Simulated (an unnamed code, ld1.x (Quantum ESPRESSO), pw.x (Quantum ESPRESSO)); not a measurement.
pw.x on sc P: one setting changed

Potential: norm-conserving Troullier–Martins (Kleinman–Bylander form), ld1.x (Quantum ESPRESSO) 7.5, PBE; core [Ne], reference 3s2 3p3; waves: 3s (bound): rc 1.45 bohr; 3p (bound): rc 1.30 bohr; 3d channel at 0.45 Ry: rc 1.25 bohr; local part: all-electron potential smoothed inside 1.25 bohr (lloc = -1); core correction: Bessel-smoothed model core inside 1.20 bohr.

The reference run (k-mesh 13³, cutoffs 120/480 Ry, Fermi–Dirac 0.01 Ry, mixing_beta 0.4, conv_thr 1e-9, no spin) gives -0.46 GPa at 14.621 Å³/atom, where all-electron LAPW gives 0.27 GPa. This run, with its own iteration cap, changes degauss to 0, a wrong or extreme entry chosen on purpose.

```
&control
  calculation='scf', prefix='x', pseudo_dir='./', outdir='./tmp', tstress=.true., disk_io='none'
/
&system
  ibrav=0, nat=1, ntyp=1, ecutwfc=120, ecutrho=480, nbnd=9,
  occupations='smearing', smearing='fd', degauss=0
/
&electrons
  conv_thr=1e-09, mixing_beta=0.4, electron_maxstep=70
/
ATOMIC_SPECIES
P 1.0 P.UPF
CELL_PARAMETERS angstrom
  2.44526365 0.00000000 0.00000000
  0.00000000 2.44526365 0.00000000
  0.00000000 0.00000000 2.44526365
ATOMIC_POSITIONS crystal
P 0.0000 0.0000 0.0000
K_POINTS automatic
13 13 13 0 0 0
```

```bash
pw.x < P.scf.in > P.scf.out
```

**Question.** How does the run end?

**Answer.** It stops with "set_occupations: smearing requires a value for gaussian broadening (degauss)".

```
Error in routine  set_occupations (1):
      smearing requires a value for gaussian broadening (degauss)
```

One of the runs behind this needed 0.76 s on one thread of Arm Neoverse V2. The host was shared, so the time is rough.
